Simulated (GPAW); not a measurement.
MnSe:

```xyz
2
Lattice="3.3674 0.0000 0.0000 0.0000 3.3674 0.0000 0.0000 0.0000 3.3674" Properties=species:S:1:pos:R:3 pbc="T T T"
Mn    0.0000    0.0000    0.0000
Se    1.6837    1.6837    1.6837
```

The cell comes from a database or a generator and needn't be the stable form of this composition.

Base run:

| Quantity | Value |
| --- | --- |
| Program | GPAW 26.7.0 |
| Functional | PBE |
| Potentials or basis | GPAW PAW data sets (gpaw-data 1.2.1) |
| Cutoff | 600 eV |
| Basis | pw |
| k mesh | 6 × 6 × 6 |
| Occupations | gaussian, width 0.05 eV |
| Spin | collinear spin, ferromagnetic start |
| Starting moments | [4.0, 0.0] μB |
| Hubbard terms | Mn d U = 3 eV |

Its results: band gap on the k mesh none (metal or under the smearing width); pressure 3.8 GPa; net moment 4.82 μB per cell; site moments Mn +4.41; Se +0.03 μB.

Task: The run is repeated on the same cell with these changes: hubbard terms from Mn d U = 3 eV to Mn d U = 7 eV. What comes out?

Result: Band gap on the k mesh none (metal or under the smearing width); pressure 7.8 GPa; net moment 4.94 μB per cell; site moments Mn +4.60; Se -0.00 μB.

Caveats: a cell with one magnetic atom can't hold antiferromagnetic order, which such compounds often take.

Not every run made on this cell is shown here.

Of two timed runs behind this (PBE+U single point; inputs of 2 atoms), the shorter took 6.5 s of wall time and the longer 6.9 s, on one thread of AMD EPYC 9R45 (Zen 5). The hosts were shared, so the times are rough.
